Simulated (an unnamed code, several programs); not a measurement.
AgTlS2 as one 8-atom ordering (Pmc2_1) on the wurtzite lattice, relaxed with PBE in the unnamed code (plane waves, PAW): space group Pmc2_1 (No. 26), orthorhombic; a = 4.190 Å, b = 7.328 Å, c = 6.904 Å in the conventional setting, 26.50 Å³ an atom. Ag has 4 S at 2.55–2.57 Å; Tl has 4 S at 2.59–2.61 Å; S has 2 Ag at 2.56–2.57 Å and 2 Tl at 2.61 Å; S has 2 Ag at 2.55 Å and 2 Tl at 2.59–2.61 Å. The cell was then scaled with its shape and fractional coordinates held, which makes it stiffer than a relaxed compression. All values are calculated for a non-magnetic cell, which may be hypothetical.

| V (Å³/atom) | E (meV/atom) |
| --- | --- |
| 24.907 | 16.08 |
| 26.497 | 0.00 |
| 27.292 | 3.32 |
| 28.086 | 12.56 |

Q: Pass a cubic E = c₀ + c₁u + c₂u² + c₃u³, with u = V − 26.695 Å³, through these points.

A: c₀ = 0.20, c₁ = +2.125, c₂ = 5.425, c₃ = -0.4076 (meV and Å³).

Q: Where is the minimum, and what bulk modulus follows?

A: dE/du = 0 at u = -0.192, so V₀ = 26.50 Å³. B = V₀ d²E/dV² = 26.50 × (2c₂ + 6c₃u) = 26.50 × 11.319 = 300 meV/Å³, and 1 meV/Å³ is 0.16022 GPa: 48 GPa. A third-order Birch-Murnaghan fit to all five points gives 26.50 Å³ and 48 GPa.

Q: Predict the energy and the pressure at the withheld volume, 25.702 Å³.

A: With u = -0.993: E ≈ 3.84 meV and P = −dE/dV ≈ +1.58 GPa. The run gives 3.78 meV and, from its stress, +1.57 GPa.

Cost: 5 of the runs behind this (PBE single point; inputs of 8 atoms) needed 13 to 14 s of wall time each (median 13 s), on 2 threads of Arm Neoverse V2. Launch command: `dft run input.yaml --threads 2 --pin off --max-ram 3686MiB --backend cpu --events-out ev --progress --plain --runs-dir out`. The hosts were shared, so the times are rough. The unnamed code was a development build.
